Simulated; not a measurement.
# AlZn: reading a single point

```xyz
4
Lattice="4.1840 0.0791 0.0207 -2.0235 3.5356 0.0189 0.0326 0.0532 6.5224" Properties=species:S:1:pos:R:3 pbc="T T T"
Al   -0.1097    2.5073    4.2023
Al    2.2050    1.1336    2.3391
Zn    0.0810    2.3497    1.6983
Zn    2.1257    1.4038    4.8095
```

Single point with r2SCAN, no spin polarisation. Cutoff 500 eV, PAW datasets, 5×5×3 Γ-centred k mesh, fermi-dirac filling (width 0.0139 eV).

Q: Is it stable against the elements?

A: 0.64 eV an atom against the elements' usual phases (free molecules for gases, crystals otherwise, with no correction for O₂ or N₂), so at this geometry it isn't bound against them. Relaxing would lower it.

Q: Where is the largest force?

A: The largest is on Zn4: 1.19 eV/Å, components (-0.73, -0.28, 0.90). It makes 145° with the line to a nearest neighbour, Al1 at 2.35 Å, pointing away from it.

Q: What does the stress say?

A: The pressure is 1.7 GPa (compression positive), so with the atoms held at these fractions the cell would first expand; the forces are large, so a full relaxation may end otherwise. The principal stresses -1.5, 0.8, 5.9 GPa differ, so its shape would change too.

Q: Is there a gap?

A: It is a metal, with about 2.2 states/eV a cell as the mean within 0.25 eV of the Fermi level, mostly Al p (68 %) and Zn s (12 %).

Q: Which element gives electrons and which takes them?

A: Bader charges in e: Al +1.04, Zn -1.07 to -1.02. In the mean Al gives up most and Zn takes most.

Origin: a cell with a point defect, so it need not be a known compound. Caveats: the k mesh is coarse if the cell is a metal.

Cost: the run behind this (4 atoms in its input) took 66 s of wall time on 2 threads (processor not recorded). The program was a development build.
